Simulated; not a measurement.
**TiO, rocksalt type: two electronic states of one cell**

Aim: solve TiO, rocksalt type (a borrowed structure type, volume estimated) from each of its saved states, at one geometry and mesh, and see which is lowest and how they differ.

All numbers below are computed with an electronic-structure code (DFT, PBE, with U_eff = 3.1 eV on Ti d, plane waves, PAW).

### 1 The structure

It takes space group Fm-3m (No. 225, cubic). The conventional cell has a = 4.528 Å, b = 4.528 Å, c = 4.528 Å, α = 90.00°, β = 90.00°, γ = 90.00°. Ti (site symmetry m-3m) is surrounded by 6 O at 2.26 Å. O (site symmetry m-3m) is surrounded by 6 Ti at 2.26 Å.

Structure file:

```
CELL_PARAMETERS angstrom
2.26419 2.26419 0.00000
-2.26419 2.26419 0.00000
0.00000 0.00000 4.52837
ATOMIC_POSITIONS crystal
Ti 0.00000 0.00000 0.00000
Ti 0.50000 0.50000 0.50000
O 0.00000 0.00000 0.50000
O 0.50000 0.50000 0.00000
```

The states: A, Ti1 up, Ti2 up (collinear spin); B, Ti1 up, Ti2 down (collinear spin). Each run reads its own saved solution as saved_state.

### 2 State A: the run

input.yaml

```yaml
crystal:
  lattice:
    - [2.26418622, 2.26418622, 0.0]
    - [-2.26418622, 2.26418622, 0.0]
    - [0.0, 0.0, 4.52837243]
  atoms:
    - { symbol: Ti, position: [0.0, 0.0, 0.0], spin: 2.0 }
    - { symbol: Ti, position: [0.5, 0.5, 0.5], spin: 2.0 }
    - { symbol: O, position: [0.0, 0.0, 0.5] }
    - { symbol: O, position: [0.5, 0.5, 0.0] }
  symmetry: { detect: false, time_reversal: true }
kpoints:
  mp_grid: { grid: [7, 7, 5], shift: [0, 0, 0] }
magnetization:
  spin_polarized: true
scf:
  occupations: { method: fermi_dirac }
  lower_state_search: "off"
  max_iter: 200
hamiltonian:
  pseudopotentials: { kind: paw }
  xc: pbe
  hubbard:
    projectors: all-electron-ortho-atomic
    sites: [{ species: Ti, l: d, u_eff: 3.1 }]
basis:
  ecutwfc: 420
  fft_grid_basis: typed
output:
  forces: true
  stress: true
  eigenvalues: true
  bader: true
  populations: true
  elf: true
  write_potential: true
  volumetric_format: npy
  dos:
    e_range: [-12, 8]
    de: 0.05
    projected: { site_lists: { O: [O], Ti: [Ti] } }
checkpoint:
  read: saved_state
```

The program printed:

```text
Warning: checkpoint.read: basis.xc_grid differs: saved 1, current 2 (points along each axis for each point of the dense box; where the key is left out runs that use forces, runs that use the stress, dielectric runs by a finite field, finite-displacement phonons, runs of phonons.displacement_patterns under a GGA or a meta-GGA, phonons by method: dfpt, dielectric runs by the response, runs on support functions, runs on PAW files under a meta-GGA or a hybrid on one, runs at kind: all_electron or under a hybrid on a GGA, runs under a text's formulas of a gradient, and runs on PAW files that evaluate rPW86 or Becke's exchange or LYP's correlation can take a finer level, which can go by the root key accuracy; a number is taken as typed: the saved number, typed, holds this deck to the state's level, where the deck is accepted there); the SCF iterates at this deck's level from the saved density; a trajectory continued from that state goes on on another energy surface; basis.xc_grid: 1, typed and accepted, keeps it on the saved one
Warning: RAYON_NUM_THREADS=1 ignored (pool sized by the plan → 1); use --threads N
Ti: projections on atomic orbitals take those of the free atom [Ne] 3s2 3p6 3d2 4s2, of charge +0.00 (hamiltonian.pseudopotentials.projection_atoms); the dataset's partial waves leave at most 4.1e-7 of an orbital's norm unspanned inside its sphere
O: projections on atomic orbitals take those of the free atom [He] 2s2 2p4, of charge +0.00 (hamiltonian.pseudopotentials.projection_atoms); the dataset's partial waves leave at most 1.9e-8 of an orbital's norm unspanned inside its sphere
Engine: dft, aarch64-unknown-linux-gnu
Pseudopotentials: kind: paw
Pseudopotential: Ti, paw, valence charge 12, recommended cutoff 420 eV (normal), Ti.paw
Pseudopotential: O, paw, valence charge 6, recommended cutoff 420 eV (normal), O.paw
Functional definition: PBE
  parameter kappa = 0.804
  parameter beta = 0.06672455060314922
  exchange = pbe_x(kappa = kappa, mu = beta*pi^2/3)
  correlation = pbe_c(beta = beta)
Crystal: 4 atoms, lattice volume = 46.430 Å³
Basis set: ecut = 420 eV, 919 PW (Γ), exchange–correlation on 48×48×64 points (8 copies of the dense FFT grid, shifted against one another)
Bands: 24, of which v1, the nominal top of the filled ones, is band 18 counted from 1 (17 counted from 0)
Symmetry: 1 space group operations
k-points: 123 of 245 (time reversal used)
Non-local potential: Ti, projectors of the file, l = 0: 3, l = 1: 2, l = 2: 3, l = 3: 1
Non-local potential: O, projectors of the file, l = 0: 2, l = 1: 2, l = 2: 1
PAW form: soft (Blöchl's): semilocal exchange-correlation on the pseudo side does not see the compensation charge
PAW one-centre angular grid: Ti, 590 points (default); XC on 64 Gauss nodes
PAW one-centre angular grid: O, 110 points (default); XC on 64 Gauss nodes
Initial density: read from a saved state, or passed on in memory by an earlier SCF of this step, an earlier step, the calling program or the single point that the run made first
Starting moments: Σ|m| = 4 μB on 2 of 4 sites; this step starts from the density that it was given
Initial wavefunctions: pseudopotential atomic-orbital guess
Functional: x = pbe(κ = 0.804, μ = 0.2195149727645171), c = pbe(β = 0.06672455060314922)
iter 1 solved again at ethr=7.09e-6 eV; its pass at ethr=3.10e-3 eV (dr2=2.55e-3 eV) is discarded
SCF iter   1: F=—  HF=-6133.433197 eV  |F-HF|=—  |Δ(HF+E_count)|=         —  Δρ=8.50e-3 (↑8.50e-3 ↓2.96e-3)  dr2=2.52e-3  dr2_m=9.91e-3  M=3.993 μB ∫|m|=4.008 μB  β_m=0.30  ethr=7.09e-6  ⟨swp⟩=1.9  Hψ=30581  notcnv=0
preconditioner: auto → none  [insulator: Δε(μ)=0.442 eV  Ē_g=10.677 eV  σ=0.100 eV  W_gap=0.79  n_scr=14 (ndim 8)  ℏωp=24.4 eV  f_vac=0.000  D(μ)=0.12/eV (n_scr^D=0)  ε∞_Penn≈6.2]
SCF iter   2: F=—  HF=-6133.511930 eV  |F-HF|=—  |Δ(HF+E_count)|=   7.87e-2  Δρ=5.95e-3 (↑5.95e-3 ↓2.06e-3)  dr2=1.06e-3  dr2_m=4.89e-3  M=3.993 μB ∫|m|=4.008 μB  β_m=0.30  ethr=6.99e-6  ⟨swp⟩=2.0  Hψ=8367  notcnv=0
SCF iter   3: F=—  HF=-6133.560430 eV  |F-HF|=—  |Δ(HF+E_count)|=   4.85e-2  Δρ=3.24e-3 (↑3.24e-3 ↓1.60e-3)  dr2=1.76e-4  dr2_m=2.26e-3  M=3.993 μB ∫|m|=4.007 μB  β_m=0.30  ethr=2.95e-6  ⟨swp⟩=2.5  Hψ=10005  notcnv=0
SCF iter   4: F=—  HF=-6133.578691 eV  |F-HF|=—  |Δ(HF+E_count)|=   1.83e-2  Δρ=1.72e-3 (↑1.72e-3 ↓1.45e-3)  dr2=1.04e-5  dr2_m=1.06e-3  M=3.992 μB ∫|m|=4.007 μB  β_m=0.30  ethr=4.88e-7  ⟨swp⟩=2.0  Hψ=10021  notcnv=0
SCF iter   5: F=—  HF=-6133.586881 eV  |F-HF|=—  |Δ(HF+E_count)|=   8.19e-3  Δρ=1.11e-3 (↑1.11e-3 ↓1.10e-3)  dr2=2.36e-6  dr2_m=5.19e-4  M=3.993 μB ∫|m|=4.007 μB  β_m=1.00  ethr=2.89e-8  ⟨swp⟩=2.0  Hψ=10367  notcnv=0
SCF iter   6: F=—  HF=-6133.595466 eV  |F-HF|=—  |Δ(HF+E_count)|=   8.59e-3  Δρ=6.84e-5 (↑6.84e-5 ↓5.48e-5)  dr2=6.81e-7  dr2_m=1.35e-6  M=3.993 μB ∫|m|=4.007 μB  β_m=0.30  ethr=6.55e-9  ⟨swp⟩=3.1  Hψ=12694  notcnv=0
SCF iter   7: F=—  HF=-6133.595473 eV  |F-HF|=—  |Δ(HF+E_count)|=   6.92e-6  Δρ=4.78e-5 (↑4.78e-5 ↓4.33e-5)  dr2=1.16e-7  dr2_m=8.18e-7  M=3.993 μB ∫|m|=4.007 μB  β_m=0.30  ethr=1.89e-9  ⟨swp⟩=2.4  Hψ=8747  notcnv=0
SCF iter   8: F=—  HF=-6133.595477 eV  |F-HF|=—  |Δ(HF+E_count)|=   3.84e-6  Δρ=3.87e-5 (↑3.26e-5 ↓3.87e-5)  dr2=1.07e-7  dr2_m=5.07e-7  M=3.993 μB ∫|m|=4.007 μB  β_m=0.30  ethr=2.78e-10  ⟨swp⟩=8.9  Hψ=33842  notcnv=0
SCF iter   9: F=—  HF=-6133.595479 eV  |F-HF|=—  |Δ(HF+E_count)|=   2.07e-6  Δρ=3.01e-5 (↑3.01e-5 ↓2.44e-5)  dr2=1.93e-8  dr2_m=3.11e-7  M=3.993 μB ∫|m|=4.007 μB  β_m=0.30  ethr=2.78e-10  ⟨swp⟩=8.5  Hψ=32756  notcnv=0
Mixer restart at iter 9: flushing history
spin-set hold released at iteration 9 (site moments contracting): the magnetisation degrees of freedom join the quasi-Newton model from the next iteration; the mixer history was flushed
SCF iter  10: F=—  HF=-6133.595480 eV  |F-HF|=—  |Δ(HF+E_count)|=   1.14e-6  Δρ=2.34e-5 (↑2.34e-5 ↓2.04e-5)  dr2=1.14e-8  dr2_m=1.96e-7  M=3.993 μB ∫|m|=4.007 μB  β_m=0.65  ethr=5.37e-11  ⟨swp⟩=7.9  Hψ=31432  notcnv=0
SCF iter  11: F=—  HF=-6133.595482 eV  |F-HF|=—  |Δ(HF+E_count)|=   1.93e-6  Δρ=2.47e-5 (↑2.47e-5 ↓9.84e-6)  dr2=3.19e-7  dr2_m=4.51e-8  M=3.993 μB ∫|m|=4.007 μB  β_m=0.77  ethr=3.16e-11  ⟨swp⟩=8.9  Hψ=34701  notcnv=0
SCF iter  12: F=—  HF=-6133.595483 eV  |F-HF|=—  |Δ(HF+E_count)|=   6.31e-7  Δρ=2.56e-5 (↑2.56e-5 ↓9.22e-6)  dr2=3.13e-7  dr2_m=5.44e-8  M=3.993 μB ∫|m|=4.007 μB  β_m=0.85  ethr=3.16e-11  ⟨swp⟩=3.0  Hψ=11841  notcnv=0
SCF iter  13: F=—  HF=-6133.595484 eV  |F-HF|=—  |Δ(HF+E_count)|=   1.62e-6  Δρ=2.31e-5 (↑2.31e-5 ↓9.24e-6)  dr2=2.32e-7  dr2_m=4.08e-8  M=3.993 μB ∫|m|=4.007 μB  β_m=0.32  ethr=3.16e-11  ⟨swp⟩=3.3  Hψ=13244  notcnv=0
SCF iter  14: F=—  HF=-6133.595485 eV  |F-HF|=—  |Δ(HF+E_count)|=   9.57e-7  Δρ=1.42e-5 (↑1.42e-5 ↓3.64e-6)  dr2=4.52e-8  dr2_m=2.44e-8  M=3.993 μB ∫|m|=4.007 μB  β_m=0.64  ethr=3.16e-11  ⟨swp⟩=4.9  Hψ=32328  notcnv=0
iter 15 did not close the SCF: its close was put off for a magnetic moment that had not settled (scf_convergence_deferred on its scf_iter line)
SCF iter  15: F=-6133.595487 eV  HF=-6133.595487 eV  |F-HF|=7.28e-8  |Δ(HF+E_count)|=   1.84e-6  Δρ=1.18e-5 (↑1.18e-5 ↓4.66e-6)  dr2=3.68e-8  dr2_m=1.85e-8  M=3.993 μB ∫|m|=4.007 μB  β_m=0.62  ethr=3.16e-11  ⟨swp⟩=9.1  Hψ=39226  notcnv=0
iter 16 did not close the SCF: its close was put off for a magnetic moment that had not settled (scf_convergence_deferred on its scf_iter line)
SCF iter  16: F=-6133.595488 eV  HF=-6133.595488 eV  |F-HF|=6.91e-8  |Δ(HF+E_count)|=   1.20e-6  Δρ=1.04e-5 (↑1.04e-5 ↓3.72e-6)  dr2=2.29e-8  dr2_m=1.50e-8  M=3.993 μB ∫|m|=4.007 μB  β_m=0.91  ethr=3.16e-11  ⟨swp⟩=5.0  Hψ=33628  notcnv=0
iter 17 did not close the SCF: its close was put off for a magnetic moment that had not settled (scf_convergence_deferred on its scf_iter line)
SCF iter  17: F=-6133.595489 eV  HF=-6133.595489 eV  |F-HF|=7.60e-9  |Δ(HF+E_count)|=   3.36e-7  Δρ=1.13e-5 (↑1.13e-5 ↓3.59e-6)  dr2=6.03e-8  dr2_m=1.27e-8  M=3.993 μB ∫|m|=4.007 μB  β_m=0.46  ethr=3.16e-11  ⟨swp⟩=5.2  Hψ=30038  notcnv=0
iter 18 did not close the SCF: its close was put off for a magnetic moment that had not settled (scf_convergence_deferred on its scf_iter line)
SCF iter  18: F=-6133.595489 eV  HF=-6133.595489 eV  |F-HF|=5.81e-8  |Δ(HF+E_count)|=   4.92e-7  Δρ=8.70e-6 (↑8.70e-6 ↓3.77e-6)  dr2=7.62e-9  dr2_m=1.30e-8  M=3.993 μB ∫|m|=4.007 μB  β_m=0.98  ethr=3.16e-11  ⟨swp⟩=4.9  Hψ=31888  notcnv=0
SCF iter  19: F=-6133.595489 eV  HF=-6133.595489 eV  |F-HF|=3.02e-8  |Δ(HF+E_count)|=   3.49e-7  Δρ=7.26e-6 (↑7.26e-6 ↓1.21e-6)  dr2=7.40e-9  dr2_m=6.59e-9  M=3.993 μB ∫|m|=4.007 μB  ethr=2.12e-11  ⟨swp⟩=4.8  Hψ=31031  notcnv=0
SCF 1 converged in 19 iterations: F = -6133.595489 eV  dr2 = 7.40e-9
SCF converged after 19 iterations
Magnetization: 3.9926 μB (19.9963 up, 16.0037 down)
Absolute magnetization: 4.0017 μB (∫|ρ↑−ρ↓|, with the PAW one-centre terms)
Spin contamination: 0.0079 ħ² per cell (⟨S²⟩ above its minimum at these occupations)
Per-site moments (μB) at R_I (Å): [(1.416253306381963, 0.9339768136875001), (1.4162498197310531, 0.9339768136875001), (0.04842937212646446, 0.9339768136875001), (0.04843462240361413, 0.9339768136875001)]
Free energy (F): -6133.595489 eV
Harris-Foulkes:  -6133.595489 eV  (|F-HF|=3.02e-8)
Internal energy: -6133.589781 eV  (E = F + TS)
E sigma→0 (E₀):  -6133.592635 eV
Entropy (-TS):   -0.005709 eV (-1.427 meV/atom)
Fermi energy:    14.116590 eV
--- Per-component energies (eV) ---
  E_band       = -277.759369
  E_kinetic    = 897.780962
  E_local      = -2105.046882  (includes V_loc(G=0)·N_el)
  E_nonlocal   = 122.341911
  E_hartree    = 831.412620
  E_xc         = -342.625127
  E_vxc        = -432.275511  (∫ρ·V_xc dr)
  E_hubbard    = 2.243529  (on-site DFT+U / exact-exchange correction)
  E_vhub       = -3.717848  (the Hubbard potential's part of the band-sum identity)
  E_paw        = -2416.441947  (= ΣΔE_a)
  E_vpaw       = -419.672643  (= ΣTr[D̂ρ^β])
  E_aug_tail   = 0.005130  (compensation charges beyond the density's cutoff)
  E_ewald      = -3123.259978
  E_smearing   = -0.005709  (= −TS)
  E_closure    = 0.000000  (closes the sum)
  Σ components = -6133.595489   (vs F -6133.595489, Δ=0.00e0)
--- Forces (eV/Å), atoms counted from 1 ---
  atom   1  Ti     0.00000006     0.00000003    -0.00000033
  atom   2  Ti    -0.00000001     0.00000005     0.00000033
  atom   3  O     -0.00000001    -0.00000001     0.00000000
  atom   4  O     -0.00000001     0.00000000    -0.00000001
  max |Σ_I F_I| component: 7.31e-8 eV/Å
--- Stress (GPa, compression-positive) ---
        1.185950       0.108009      -0.115351
        0.108015       1.187513      -0.115550
       -0.115415      -0.115658      -0.763939
  P = ⅓ Tr σ = 0.5365 GPa (5.365 kbar)
--- Band table (eV; the first three rows and the last of 246) ---
  k-point 0 ↑: bands = ["-43.7766", "-43.7149", "-20.3028", "-20.1121", "-20.1039", "-20.0592", "-19.8449", "-19.8150", "-6.4575", "-5.6705", "7.2055", "8.9696", "8.9780", "9.7137", "9.7321", "9.7485", "10.0686", "11.6012", "12.1766", "12.8672", "13.8125", "15.5911", "15.7231", "15.9262"]
  k-point 1 ↑: bands = ["-43.7710", "-43.7204", "-20.2828", "-20.1073", "-20.1007", "-20.0841", "-19.8485", "-19.8264", "-6.3427", "-5.6967", "7.1003", "8.9022", "8.9525", "8.9607", "9.4729", "9.5328", "10.2946", "11.5933", "12.5347", "13.0119", "14.4327", "15.6393", "15.7618", "16.1744"]
  k-point 2 ↑: bands = ["-43.7557", "-43.7358", "-20.2268", "-20.1504", "-20.0981", "-20.0952", "-19.8531", "-19.8458", "-6.0750", "-5.8222", "7.1216", "7.7332", "8.9387", "8.9632", "9.1694", "9.2197", "10.7454", "11.2660", "13.1363", "13.3039", "15.2629", "15.6581", "15.7407", "16.0266"]
  k-point 122 ↓: bands = ["-42.1805", "-42.1710", "-19.0046", "-18.9100", "-18.7461", "-18.6868", "-18.0148", "-17.9289", "-5.5549", "-5.4200", "7.2175", "7.2336", "8.3283", "8.5815", "8.6081", "8.8775", "15.9806", "16.4963", "17.6451", "17.6958", "17.9816", "18.1016", "18.3991", "18.4270"]
Occupation matrices written to <dir>
--- Löwdin populations: 4 sites ---
  site symbol       q [e]    m [muB]
     0     Ti     11.0298     1.9493
     1     Ti     11.0298     1.9493
     2      O      6.8897     0.0303
     3      O      6.8897     0.0303
  spilling = 0.004474 (of n_electrons = 36.000000)
--- Bader charges: 4 sites ---
  site symbol  charge [e]  shift [e]    m [muB]
     0     Ti      1.5143     0.0009     1.7637
     1     Ti      1.5143     0.0009     1.7637
     2      O     -1.5143     0.0009     0.2326
     3      O     -1.5143     0.0009     0.2326
  estimated error of the sums over rays = 3.7e-4 e
```

Run time: 2.8 min. Hardware: 1 thread of an Arm CPU, shared host; peak memory 0.6 GiB.

### 3 State A: levels and charges

Counts of states in windows (eV from the Fermi level; tetrahedra), total and projected:

```
from    to  total    up  down   O p  Ti d
-8.0  -7.0   1.58  1.36  0.22  1.06  0.26
-7.0  -6.0   3.10  1.41  1.68  2.39  0.39
-6.0  -5.0   6.49  2.95  3.54  5.45  0.90
-5.0  -4.0   0.74  0.18  0.56  0.67  0.05
-4.0  -3.0   0.09  0.09  0.00  0.01  0.07
-3.0  -2.0   0.66  0.66  0.00  0.09  0.56
-2.0  -1.0   1.47  1.47  0.00  0.21  1.24
-1.0   0.0   1.78  1.78  0.00  0.20  1.56
 0.0   1.0   0.21  0.05  0.16  0.01  0.16
```

The bands computed are complete only to about 1.8 eV above the Fermi level.

Gathered by element (positive charge: electrons given up): Löwdin charges also hold the electrons that the projection spills.

```csv
element,atoms,Bader charge (e),Bader volume (Å³),Löwdin charge (e),"Bader moment, size (μB)"
Ti,2,+1.51,10.6,+0.97,1.76
O,2,-1.51,12.7,-0.89,0.23
```

The Löwdin projection spills 0.4 % of the electrons and depends on the orbitals chosen; where it disagrees with Bader's partition, neither is an observable.

Occupation eigenvalues of the Hubbard shells:

```
atom  shell  spin               eigenvalues
 Ti1      d    up  0.11 0.12 0.13 0.95 0.97
 Ti1      d  down  0.04 0.04 0.05 0.11 0.12
 Ti2      d    up  0.11 0.12 0.13 0.95 0.97
 Ti2      d  down  0.04 0.04 0.05 0.11 0.12
```

The main site moments: Ti1 up, Ti2 up.

(Continued in part 2 of 2.)
